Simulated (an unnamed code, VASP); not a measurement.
One calculation of InP, two programs

```xyz
4
Lattice="4.2025 0.0000 0.0000 -2.1012 3.6395 0.0000 0.0000 0.0000 18.5081" Properties=species:S:1:pos:R:3 pbc="T T T"
In    0.0000    2.4263    5.0040
In   -3.0351    6.8745    9.3181
P     2.1012    1.2132    4.5000
P    -0.9339    5.6614    8.8140
```

Alike in both runs: task single point; functional PBE; dispersion D3(BJ); k mesh 9 × 9 × 1; occupations gaussian, width 0.05 eV; no spin polarisation.

|  | VASP | unnamed code |
| --- | --- | --- |
| version | VASP 6.6.1 | unnamed code |
| potentials or method | VASP PAW PBE potentials, release 64 (In_d, P) | scalar-relativistic, plane waves, PAW |
| plane-wave cutoff (eV) | 520 | 420 |
| valence electrons in the cell | 36 | 36 |

```csv
,VASP,unnamed code,unnamed code less VASP
gap on the k mesh at the Fermi level (eV),0.16,0.14,-0.013
least direct gap on the mesh (eV),0.34,0.34,0.000
rms of the force components (eV/Å),0.062,0.063,+0.0009
```

Caveats: spin-orbit coupling is left out, which moves the levels of the heavy elements.

Run times:

- unnamed code: 15 s of wall time on 1 thread of an Intel Xeon Platinum 8488C (Sapphire Rapids), started by `dft run input.yaml --threads 1 --pin off --max-ram 3072MiB --backend cpu --events-out ev --progress --plain --runs-dir out`.

Each time is that of a single run on a shared host, so it is rough. A run may also have computed things that aren't shown. The unnamed code was a development build.
